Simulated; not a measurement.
Input

```yaml
crystal:
  lattice:
    - [2.9156283392, 0.0, 0.0]
    - [-1.4578141696, 2.5250082098, 0.0]
    - [0.0, 0.0, 4.8851650646]
  atoms:
    - { symbol: Au, position: [0.3333333333, 0.6666666667, 0.25] }
    - { symbol: Au, position: [0.6666666667, 0.3333333333, 0.75] }
hamiltonian:
  xc: pbe
  pseudopotentials:
    kind: paw
    paw:
      Au: "pseudopotentials/Au.paw"
basis:
  ecutwfc: 420
  fft_grid_basis: typed
kpoints:
  mp_grid: { grid: [14, 14, 7], shift: [0, 0, 0] }
magnetization:
  spin_polarized: false
scf:
  occupations: { method: fermi_dirac, width: 0.1 }
  lower_state_search: "off"
output:
  stress: true
  write_density: true
  write_potential: true
  elf: true
  volumetric_format: npy
```

Output

```
Engine: dft, x86_64-unknown-linux-gnu
Pseudopotentials: kind: paw
Pseudopotential: Au, paw, valence charge 19, recommended cutoff 420 eV (normal) 
Functional definition: PBE
  parameter kappa = 0.804
  parameter beta = 0.06672455060314922
  exchange = pbe_x(kappa = kappa, mu = beta*pi^2/3)
  correlation = pbe_c(beta = beta)
Crystal: 2 atoms, lattice volume = 35.965 Å³
Basis set: ecut = 420 eV, 701 PW (Γ)
Bands: 23, of which v1, the nominal top of the filled ones, is band 19 counted from 1 (18 counted from 0)
Symmetry: 24 space group operations
Space group: P63/mmc (ITA 194), of the structure as read, at distance tolerance 3.3e-5 Å
k-points: 96 of 1372
Non-local potential: Au, projectors of the file, l = 0: 3, l = 1: 2, l = 2: 2, l = 3: 1
PAW form: soft (Blöchl's): semilocal exchange-correlation on the pseudo side does not see the compensation charge
PAW one-centre angular grid: Au, 590 points (default); XC on 64 Gauss nodes
Initial density: superposition of atomic densities (neutral atoms: chi_scale 0, normalization atom), corrected by the library's trained network
Initial wavefunctions: pseudopotential atomic-orbital guess
Functional: x = pbe(κ = 0.804, μ = 0.2195149727645171), c = pbe(β = 0.06672455060314922)
SCF iter   1: F=—  HF=-26298.641642 eV  |F-HF|=—  |Δ(HF+E_count)|=         —  Δρ=1.91e-3  dr2=2.91e-4  ethr=1.77e-3  ⟨swp⟩=4.5  Hψ=8222  notcnv=0
SCF iter   2: F=—  HF=-26298.643123 eV  |F-HF|=—  |Δ(HF+E_count)|=   1.48e-3  Δρ=1.13e-3  dr2=1.11e-4  ethr=7.67e-7  ⟨swp⟩=2.4  Hψ=4877  notcnv=0
SCF iter   3: F=—  HF=-26298.643424 eV  |F-HF|=—  |Δ(HF+E_count)|=   3.02e-4  Δρ=7.12e-5  dr2=2.96e-7  ethr=2.93e-7  ⟨swp⟩=2.0  Hψ=3276  notcnv=0
SCF iter   4: F=—  HF=-26298.643426 eV  |F-HF|=—  |Δ(HF+E_count)|=   1.32e-6  Δρ=2.02e-5  dr2=2.89e-8  ethr=7.79e-10  ⟨swp⟩=2.1  Hψ=3414  notcnv=0
iter 5 did not close the SCF: its close was put off for the readings that it lacked (scf_convergence_deferred on its scf_iter line)
SCF iter   5: F=-26298.643426 eV  HF=-26298.643426 eV  |F-HF|=4.91e-10  |Δ(HF+E_count)|=   9.97e-8  Δρ=2.33e-6  dr2=8.83e-10  ethr=7.62e-11  ⟨swp⟩=2.0  Hψ=3240  notcnv=0
SCF iter   6: F=-26298.643426 eV  HF=-26298.643426 eV  |F-HF|=1.46e-11  |Δ(HF+E_count)|=  5.97e-10  Δρ=6.26e-7  dr2=1.11e-10  ethr=2.32e-12  ⟨swp⟩=4.1  Hψ=10951  notcnv=0
SCF 1 converged in 6 iterations: F = -26298.643426 eV  dr2 = 1.11e-10
SCF converged after 6 iterations
Free energy (F): -26298.643426 eV
Harris-Foulkes:  -26298.643426 eV  (|F-HF|=1.46e-11)
Internal energy: -26298.614969 eV  (E = F + TS)
E sigma→0 (E₀):  -26298.629197 eV
Entropy (-TS):   -0.028457 eV (-14.228 meV/atom)
Fermi energy:    19.194140 eV
--- Per-component energies (eV) ---
  E_band       = -459.781769
  E_kinetic    = 1208.330761
  E_local      = -3569.366960  (includes V_loc(G=0)·N_el)
  E_nonlocal   = 148.765528
  E_hartree    = 1512.638697
  E_xc         = -455.337560
  E_vxc        = -549.535047  (∫ρ·V_xc dr)
  E_paw        = -19413.529805  (= ΣΔE_a)
  E_vpaw       = -723.255918  (= ΣTr[D̂ρ^β])
  E_aug_tail   = 0.002817  (compensation charges beyond the density's cutoff)
  E_ewald      = -5730.118447
  E_smearing   = -0.028457  (= −TS)
  E_closure    = -0.000000  (closes the sum)
  Σ components = -26298.643426   (vs F -26298.643426, Δ=0.00e0)
--- Stress (GPa, compression-positive) ---
        0.354826       0.000000       0.000000
        0.000000       0.354826       0.000000
        0.000000       0.000000       0.166306
  P = ⅓ Tr σ = 0.2920 GPa (2.920 kbar)
--- Band table (eV; the first three rows and the last of 96) ---
  k-point 0: bands = ["-86.0582", "-86.0505", "-37.5839", "-37.4499", "-37.4499", "-37.4268", "-37.4268", "-37.4224", "9.8811", "12.2722", "14.6330", "14.8815", "14.8815", "15.1678", "15.1678", "15.7943", "15.7943", "17.0556", "17.0556", "18.2996", "21.6574", "33.7425", "34.8524"]
  k-point 1: bands = ["-86.0578", "-86.0509", "-37.5760", "-37.4488", "-37.4488", "-37.4304", "-37.4279", "-37.4279", "10.0427", "12.2607", "14.5968", "14.8460", "14.8460", "15.1218", "15.1218", "15.9100", "15.9100", "17.0312", "17.0312", "17.2963", "22.9804", "33.3759", "35.0442"]
  k-point 2: bands = ["-86.0567", "-86.0519", "-37.5537", "-37.4530", "-37.4455", "-37.4455", "-37.4311", "-37.4311", "10.5040", "12.1661", "14.5229", "14.8004", "14.8004", "15.0103", "15.0103", "15.8512", "16.1796", "16.1796", "16.9405", "16.9405", "25.4227", "32.6297", "34.5483"]
  k-point 95: bands = ["-86.0468", "-86.0467", "-37.5710", "-37.5687", "-37.5417", "-37.5331", "-37.4628", "-37.4603", "13.5171", "13.6198", "14.1591", "14.2515", "14.8047", "14.9354", "15.6692", "15.8408", "17.0696", "17.1490", "22.4326", "23.0154", "23.4618", "24.1901", "25.5267"]
```

Command:

```sh
dft run input.yaml --threads 1 --pin off --max-ram 3584MiB --backend cpu --events-out ev --progress --plain --runs-dir out
```

On 1 thread of Intel(R) Xeon(R) Platinum 8259CL CPU @ 2.50GHz (Skylake/Cascade Lake) (shared host) this took about 6.6 s of wall time and 6.3 s of CPU time.
